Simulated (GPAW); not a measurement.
Runs of GPAW 26.7.0 on Ga. Symmetry: Pm-3m, No. 221, cubic system. Conventional cell: a = 2.716 Å, b = 2.716 Å, c = 2.716 Å, α = 90.00°, β = 90.00°, γ = 90.00°. Around Ga (site symmetry m-3m) lie 6 Ga at 2.72 Å. The cell was built by a generator and needn't be a form met in nature.

```tsv
level	gap on the mesh (eV)	pressure (GPa)	relaxed volume (Å³/atom)
RPBE	none	-0.1	21.20
RPBE+D3(BJ)	none	-0.1	(b)
RPBE+D3	none	0.0	20.34
RPBE+D4	none	0.0	(a)
RPBE+D3(BJ)+ATM	none	-0.1	16.08
```

Alike in all rows: task relaxation of cell and atoms; potentials or basis the program's PAW data sets (release 1.2.1) made for this functional, pw; no spin polarisation; cell relaxed; k mesh 10 × 10 × 10; cutoff (eV) 600; smearing fermi-dirac 0.05 eV.

Problem. Estimate the missing entries.

Solution. (a) 18.43; (b) 16.01.

Caveats: the real-space grid changes only in steps as the cell moves; pairwise dispersion overbinds metals, which lowers pressure and volume (some runs); the volume moved by over 15 % at a fixed basis, so the end points are rough (some runs).

A k mesh can miss the band edges, and the runs leave out spin-orbit coupling on Ga.

A gap of «none» marks a metal or a gap under the smearing width.

Runs at the PBE level aren't shown here.

Time and hardware: 5 timed runs behind this took 7.2 to 13 s of wall time each (median 12 s), on one thread of Intel Xeon 6975P-C (Granite Rapids). Of these: RPBE+D3 cell relaxation, 7.2 s; RPBE cell relaxation, 7.2 s; RPBE+D3(BJ) cell relaxation, 12 s; RPBE+D4 cell relaxation, 13 s. This isn't a like-for-like benchmark. The hosts were shared with other jobs.
